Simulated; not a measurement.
**Surface calculation: bcc Nb (100), 5 layers**

The slab is cut from the bcc crystal, the stable phase, as relaxed on PAW files (17.52 Å³/atom), with 16 Å of vacuum and a dipole correction:

```xyz
5
Lattice="3.2726 0.0000 0.0000 0.0000 3.2726 0.0000 0.0000 0.0000 22.5452" Properties=species:S:1:pos:R:3 pbc="T T T"
Nb    0.0000    0.0000    8.0000
Nb    1.6363    1.6363    9.6363
Nb    0.0000    0.0000   11.2726
Nb    1.6363    1.6363   12.9089
Nb    0.0000    0.0000   14.5452
```

Computed with an electronic-structure code; functional PBEsol, scalar-relativistic. Settings: a Γ-centred 11×11×1 k mesh, Fermi–Dirac smearing of 0.05 eV, no spin polarisation. Methods: LAPW: all electrons, basis error target 1 meV/atom; PAW: frozen-core files, cutoff 420 eV.

The bulk energy comes from a cell in the slab's orientation on a 11×11×11 mesh. The surface energy is (E(slab) − N·E(bulk))/2A at zero smearing, the mean of both faces; thin slabs carry quantum-size effects.

The PAW files were made under PBE.

As cut, the LAPW slab lies 3.806 eV above 5 atoms of bulk. What surface energy is that?

Over two faces of 10.71 Å² it is 177.7 meV/Å², and times 16.02 J/m² per eV/Å² that gives γ = 2.847 J/m².

| method | γ as cut (J/m²) | γ relaxed (J/m²) | Φ as cut (eV) | Φ relaxed (eV) |
| --- | --- | --- | --- | --- |
| LAPW | 2.847 | 2.578 | 3.79 | 3.69 |
| PAW | 2.846 | 2.577 | 3.79 | 3.69 |

How do the spacings between the planes relax?

From the bottom face up: d12 -14.3 % of 1.636 Å, d23 +1.9 % of 1.636 Å, d34 +1.9 % of 1.636 Å, d45 -14.3 % of 1.636 Å.

What changes if the images along the normal are cut off in place of the dipole correction?

LAPW then gives: no gap, work function 3.69 eV; PAW: no gap, work function 3.69 eV.

What changes if the vacuum is set to 7 Å?

LAPW then gives: no gap, work function 3.46 (top) and 3.56 (bottom) eV; PAW: no gap, work function 3.37 (top) and 3.48 (bottom) eV. The program warns that the vacuum is too thin.

Timing: 10 timed runs behind this (inputs of 2 to 5 atoms) took 0.97 s to 3 min of wall time each (median 32 s), on 2 threads of Arm Neoverse V1. Launch command: `dft run input.yaml --threads 2 --pin off --max-ram 4096MiB --backend cpu --events-out ev --progress --plain --runs-dir out`. The hosts were shared with other jobs. The program was a development build.
